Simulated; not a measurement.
All numbers below come from DFT PBE, scalar-relativistic, plane waves, PAW. All cells share a 420 eV cutoff and Γ-centred k meshes spaced at most about 0.3 Å⁻¹ (about 0.25 or finer for metals, 2π included). No spin polarisation.

All energies are static (0 K, no zero-point motion).

Problem. Order these relaxed structures of Ge₅Br by energy, lowest first, with the energy over the lowest of them.
A.

```xyz
6
Lattice="4.1878 0.0000 0.0000 -2.0939 3.6267 0.0000 0.0000 0.0000 9.8760" Properties=species:S:1:pos:R:3 pbc="T T T"
Ge    2.0939    1.2089    7.6521
Ge    0.0000    0.0000    6.3950
Ge    2.0939    1.2089    4.9380
Ge    0.0000    0.0000    3.4810
Ge    2.0939    1.2089    2.2239
Br    0.0000    0.0000    0.0000
```

B.

```xyz
6
Lattice="0.0000 4.0071 4.0071 4.0071 0.0000 4.0071 4.0071 4.0071 0.0000" Properties=species:S:1:pos:R:3 pbc="T T T"
Ge    7.0176    5.0037    5.0037
Ge    5.0037    7.0176    5.0037
Ge    5.0037    5.0037    7.0176
Ge    7.0176    7.0176    7.0176
Ge    2.0036    2.0036    2.0036
Br    4.0071    4.0071    4.0071
```

C.

```xyz
6
Lattice="5.5711 0.0000 0.0000 -2.7856 4.8247 0.0000 0.0000 0.0000 4.8467" Properties=species:S:1:pos:R:3 pbc="T T T"
Ge    0.0000    3.2165    2.4233
Ge   -1.4853    2.5726    0.0000
Ge    2.9706    0.0000    0.0000
Ge    1.3003    2.2521    0.0000
Ge    2.7856    1.6082    2.4233
Br    0.0000    0.0000    2.4233
```

Solution. A (0 meV/atom), C (92 meV/atom), B (193 meV/atom). Forms: A P-6m2; C P-62m; B F-43m. Counting Ge atoms around Br (those within 1.25 times the shortest such distance or 1.15 times the sum of covalent radii; a plus sign parts nearer from farther groups; the shortest distance is added where it is long for a bond): A has Br 8 from 3.3 Å; C has Br 6+12 from 3.2 Å; B has Br 16 from 3.3 Å. All come from invented guesses. Even the lowest of the cells shown lies +0.19 eV/atom against the elements.

Cells relaxed within their symmetry can be saddle points. Some structure types and database cells were kept out of the candidates from the start, so a known form may be missing.
